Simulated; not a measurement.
Input

```yaml
crystal:
  lattice:
    - [2.6523339812, 0.0, 0.0]
    - [-1.3261669906, 2.296988607, 0.0]
    - [0.0, 0.0, 4.7041169458]
  atoms:
    - { symbol: Mo, position: [0.3333333333, 0.6666666667, 0.25] }
    - { symbol: Mo, position: [0.6666666667, 0.3333333333, 0.75] }
hamiltonian:
  xc: revpbe
  pseudopotentials:
    kind: paw
    paw:
      Mo: "pseudopotentials/Mo.paw"
basis:
  ecutwfc: 420
  fft_grid_basis: typed
kpoints:
  mp_grid: { grid: [15, 15, 7], shift: [0, 0, 0] }
magnetization:
  spin_polarized: false
scf:
  occupations: { method: fermi_dirac, width: 0.1 }
  lower_state_search: "off"
output:
  stress: true
  write_density: true
  write_potential: true
  elf: true
  volumetric_format: npy
```

Terminal output

```
Engine: dft, aarch64-unknown-linux-gnu
Pseudopotentials: kind: paw
Pseudopotential: Mo, paw, valence charge 14, recommended cutoff 420 eV (normal) 
Functional definition: revPBE
  parameter kappa = 1.245
  parameter beta = 0.06672455060314922
  exchange = pbe_x(kappa = kappa, mu = beta*pi^2/3)
  correlation = pbe_c(beta = beta)
Crystal: 2 atoms, lattice volume = 28.659 Å³
Basis set: ecut = 420 eV, 561 PW (Γ)
Bands: 18, of which v1, the nominal top of the filled ones, is band 14 counted from 1 (13 counted from 0)
Symmetry: 24 space group operations
Space group: P63/mmc (ITA 194), of the structure as read, at distance tolerance 3.1e-5 Å
k-points: 108 of 1575
Non-local potential: Mo, projectors of the file, l = 0: 3, l = 1: 2, l = 2: 2, l = 3: 1
PAW form: soft (Blöchl's): semilocal exchange-correlation on the pseudo side does not see the compensation charge
PAW frozen core: Mo, regenerated for the run's functional, and the local potential with it (the file was generated under x = pbe(κ = 0.804, μ = 0.2195149727645171), c = pbe(β = 0.06672455060314922))
PAW one-centre angular grid: Mo, 590 points (default); XC on 64 Gauss nodes
Initial density: superposition of atomic densities (neutral atoms: chi_scale 0, normalization atom), corrected by the library's trained network
Initial wavefunctions: pseudopotential atomic-orbital guess
Functional: x = revpbe(κ = 1.245, μ = 0.2195149727645171), c = pbe(β = 0.06672455060314922)
SCF iter   1: F=—  HF=-9920.776543 eV  |F-HF|=—  |Δ(HF+E_count)|=         —  Δρ=7.52e-3  dr2=1.22e-2  ethr=1.77e-3  ⟨swp⟩=5.1  Hψ=8743  notcnv=0
SCF iter   2: F=—  HF=-9920.774581 eV  |F-HF|=—  |Δ(HF+E_count)|=   1.96e-3  Δρ=4.61e-3  dr2=4.69e-3  ethr=4.35e-5  ⟨swp⟩=1.1  Hψ=2832  notcnv=0
SCF iter   3: F=—  HF=-9920.773657 eV  |F-HF|=—  |Δ(HF+E_count)|=   9.24e-4  Δρ=3.19e-4  dr2=1.31e-5  ethr=1.67e-5  ⟨swp⟩=2.2  Hψ=2752  notcnv=0
SCF iter   4: F=—  HF=-9920.773665 eV  |F-HF|=—  |Δ(HF+E_count)|=   7.98e-6  Δρ=1.15e-4  dr2=2.94e-6  ethr=4.68e-8  ⟨swp⟩=2.0  Hψ=3438  notcnv=0
iter 5 did not close the SCF: its close was put off for the readings that it lacked (scf_convergence_deferred on its scf_iter line)
SCF iter   5: F=-9920.773664 eV  HF=-9920.773664 eV  |F-HF|=3.15e-8  |Δ(HF+E_count)|=   1.27e-6  Δρ=1.84e-5  dr2=1.91e-8  ethr=1.05e-8  ⟨swp⟩=2.0  Hψ=3295  notcnv=0
SCF iter   6: F=-9920.773664 eV  HF=-9920.773664 eV  |F-HF|=6.66e-10  |Δ(HF+E_count)|=   3.40e-8  Δρ=3.72e-6  dr2=2.27e-9  ethr=6.82e-11  ⟨swp⟩=5.0  Hψ=11016  notcnv=0
SCF 1 converged in 6 iterations: F = -9920.773664 eV  dr2 = 2.27e-9
SCF converged after 6 iterations
Free energy (F): -9920.773664 eV
Harris-Foulkes:  -9920.773664 eV  (|F-HF|=6.66e-10)
Internal energy: -9920.698038 eV  (E = F + TS)
E sigma→0 (E₀):  -9920.735851 eV
Entropy (-TS):   -0.075625 eV (-37.813 meV/atom)
Fermi energy:    23.069072 eV
--- Per-component energies (eV) ---
  E_band       = -45.663899
  E_kinetic    = 892.797575
  E_local      = -1453.285078  (includes V_loc(G=0)·N_el)
  E_nonlocal   = 287.054379
  E_hartree    = 489.429824
  E_xc         = -370.321900
  E_vxc        = -462.200524  (∫ρ·V_xc dr)
  E_paw        = -6413.674384  (= ΣΔE_a)
  E_vpaw       = -288.891845  (= ΣTr[D̂ρ^β])
  E_aug_tail   = 0.000094  (compensation charges beyond the density's cutoff)
  E_ewald      = -3352.567372
  E_core_change = -0.131176  (= ΣΔE_core)
  E_smearing   = -0.075625  (= −TS)
  E_closure    = 0.000000  (closes the sum)
  Σ components = -9920.773664   (vs F -9920.773664, Δ=0.00e0)
--- Stress (GPa, compression-positive) ---
       40.478820       0.000000       0.000000
        0.000000      40.478820       0.000000
        0.000000       0.000000      33.911359
  P = ⅓ Tr σ = 38.2897 GPa (382.897 kbar)
--- Band table (eV; the first three rows and the last of 108) ---
  k-point 0: bands = ["-37.8107", "-37.5566", "-12.5976", "-11.0637", "-10.8796", "-10.8796", "-10.7302", "-10.7302", "15.9259", "17.8319", "21.0195", "22.2199", "22.2199", "22.8156", "22.8156", "24.0273", "24.6734", "24.6734"]
  k-point 1: bands = ["-37.7984", "-37.5694", "-12.5265", "-11.1453", "-10.8723", "-10.8723", "-10.7377", "-10.7377", "16.1381", "17.8738", "20.9422", "22.1908", "22.1908", "22.7370", "22.7370", "23.5217", "24.8596", "24.8596"]
  k-point 2: bands = ["-37.7638", "-37.6054", "-12.3250", "-11.3704", "-10.8517", "-10.8517", "-10.7585", "-10.7585", "16.7140", "17.9524", "20.7812", "22.1585", "22.1585", "22.3875", "22.5475", "22.5475", "25.3312", "25.3312"]
  k-point 107: bands = ["-37.3266", "-37.3266", "-12.2575", "-12.2575", "-12.0998", "-12.0119", "-11.3091", "-11.3091", "19.4937", "19.4937", "19.7653", "20.3561", "21.8882", "21.8882", "23.3442", "23.6840", "26.9829", "26.9829"]
```

Cost: the revPBE equation of state behind this (2 atoms in its input) took 2.2 s (wall time) on 2 threads (processor not recorded). The program was a development build.
